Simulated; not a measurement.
ZnSnAs2: input and output

Input file of the program:

```yaml
crystal:
  lattice:
    - [0.0, 5.883679, 0.0]
    - [5.883679, 0.0, 0.0]
    - [2.94184, 2.94184, -5.785099]
  atoms:
    - { symbol: As, position: [0.375, 0.389, 0.75] }
    - { symbol: As, position: [0.611, 0.125, 0.25] }
    - { symbol: As, position: [0.875, 0.861, 0.75] }
    - { symbol: As, position: [0.139, 0.625, 0.25] }
    - { symbol: Sn, position: [0.5, 0.5, 0.0] }
    - { symbol: Sn, position: [0.25, 0.75, 0.5] }
    - { symbol: Zn, position: [0.0, 0.0, 0.0] }
    - { symbol: Zn, position: [0.75, 0.25, 0.5] }
  symmetry: { tolerance: 0.0003 }
kpoints:
  mp_grid: { grid: [5, 5, 5], shift: [0, 0, 0] }
  band_path:
    path:
      - [0.0, 0.0, 0.0]
      - [0.5, 0.5, 0.5]
      - [0.5, 0.5, 0.25]
      - [0.0, 0.5, 0.0]
      - [0.0, 0.0, 0.0]
      - [0.0, 0.0, -0.5]
      - [0.0, 0.37070362, -0.31464819]
      - [0.0, 0.62929638, 0.31464819]
      - [0.0, 0.0, 0.0]
      - [0.5, 0.5, 0.5]
      - [0.37070362, 0.62929638, 0.5]
    npoints: 6
magnetization:
  spin_polarized: false
scf:
  occupations: { method: fermi_dirac, width: 0.0889 }
  lower_state_search: "off"
  max_iter: 200
hamiltonian:
  pseudopotentials: { kind: paw }
  xc: r2scan
basis:
  ecutwfc: 500
  fft_grid_basis: typed
output:
  forces: true
  stress: true
  eigenvalues: true
  bader: true
  populations: true
  elf: true
  write_potential: true
  volumetric_format: npy
  dos:
    e_range: [-12, 8]
    de: 0.05
    projected: { site_lists: { As: [As], Sn: [Sn], Zn: [Zn] } }
  write_density: true
checkpoint:
  read: saved_state
```

Run as

```sh
dft run input.yaml --threads 1 --pin off --max-ram 2560MiB --backend cpu --events-out ev --progress --plain --runs-dir out
```

The saved state is an earlier solution for the same cell, perhaps on another mesh. 

Excerpt of what it printed:

```
Pseudopotentials: kind: paw
Pseudopotential: As, paw, valence charge 15, recommended cutoff 500 eV (meta_gga), As.paw
Pseudopotential: Sn, paw, valence charge 14, recommended cutoff 500 eV (meta_gga), Sn.paw
Pseudopotential: Zn, paw, valence charge 12, recommended cutoff 500 eV (meta_gga), Zn.paw
Functional definition: r2SCAN
  exchange = r2scan_x(k0 = k0, k1 = k1, a1 = a1)
  correlation = r2scan_c
Crystal: 8 atoms, lattice volume = 200.267 Å³
Basis set: ecut = 500 eV, 5005 PW (Γ), exchange–correlation on 180×180×216 points (64 copies of the dense FFT grid, shifted against one another)
Bands: 68, of which v1, the nominal top of the filled ones, is band 56 counted from 1 (55 counted from 0)
Symmetry: 8 space group operations
Space group: I-42d (ITA 122), of the structure as read, at distance tolerance 1.8e-3 Å
k-points: 18 of 125 (time reversal used)
Initial density: read from a saved state, or passed on in memory by an earlier SCF of this step, an earlier step, the calling program or the single point that the run made first
Functional: x = r2scan, c = r2scan; τ floored in thin density (d = 2e-4 eV/Å³)
SCF iter   1: F=-38188.0716 eV  Δρ=7.66e-4  dr2=7.41e-4  dr2_τ=6.28e-5
SCF iter   2: F=-38188.0718 eV  Δρ=3.54e-4  dr2=1.69e-4  dr2_τ=7.14e-6
SCF iter   3: F=-38188.0719 eV  Δρ=1.83e-4  dr2=6.09e-5  dr2_τ=1.29e-6
SCF iter   4: F=-38188.0719 eV  Δρ=5.52e-5  dr2=5.00e-6  dr2_τ=4.70e-8
SCF iter   5: F=-38188.0719 eV  Δρ=1.68e-5  dr2=3.20e-7  dr2_τ=1.05e-8
SCF iter   6: F=-38188.0719 eV  Δρ=2.98e-6  dr2=1.92e-8  dr2_τ=5.92e-10
Free energy (F): -38188.0719 eV
Harris-Foulkes:  -38188.0719 eV  (|F-HF|=2.21e-8)
Internal energy: -38188.0711 eV  (E = F + TS)
E sigma→0 (E₀):  -38188.0715 eV
Entropy (-TS):   -0.0007 eV (-0.091 meV/atom)
Fermi energy:    8.2169 eV
--- Per-component energies (eV) ---
  E_band       = -1307.1344
  E_kinetic    = 1051.6047
  E_local      = -13642.5190  (includes V_loc(G=0)·N_el)
  E_nonlocal   = -1508.6870
  E_hartree    = 7044.2428
  E_xc         = -1293.1278
  E_vxc        = -652.7117  (∫ρ·V_xc dr)
  E_paw        = -19416.8544  (= ΣΔE_a)
  E_vpaw       = -679.8645  (= ΣTr[D̂ρ^β])
  E_aug_tail   = -0.0001  (compensation charges beyond the density's cutoff)
  E_vtau       = 36.5636  (kinetic-family band-sum trace: ∫τ·v_τ [+ j·A + Jᵃ·Aᵃ] dr)
  E_ewald      = -10418.0060
  E_core_change = -4.7242  (= ΣΔE_core)
  E_smearing   = -0.0007  (= −TS)
--- Forces (eV/Å), atoms counted from 1 ---
  atom   1  As    -2.2078     0.0000     0.0000
  atom   2  As     0.0000     2.2078     0.0000
  atom   3  As     2.2078     0.0000     0.0000
  atom   4  As     0.0000    -2.2078     0.0000
  atom   5  Sn     0.0000     0.0000     0.0000
  atom   6  Sn     0.0000     0.0000     0.0000
  atom   7  Zn     0.0000     0.0000     0.0000
  atom   8  Zn     0.0000     0.0000     0.0000
--- Stress (GPa, compression-positive) ---
        3.4999       0.0000       0.0000
        0.0000       3.4999       0.0000
        0.0000       0.0000       3.7073
  P = ⅓ Tr σ = 3.5690 GPa (35.690 kbar)
--- Löwdin populations: 8 sites ---
  site symbol       q [e]
     0     As     15.7770
     1     As     15.7770
     2     As     15.7770
     3     As     15.7770
     4     Sn     13.3597
     5     Sn     13.3597
     6     Zn     10.7992
     7     Zn     10.7992
  spilling = 0.0051 (of n_electrons = 112.0000)
```

Absolute energies hang on the potentials; compare differences alone.

Origin: a known structure type with other elements, at an estimated volume, so it need not be a known compound. Caveats: atoms or cell far from equilibrium.

Cost: the run behind this (8 atoms in its input) needed 4.6 min (wall time) on one thread (processor not recorded). The program was a development build.
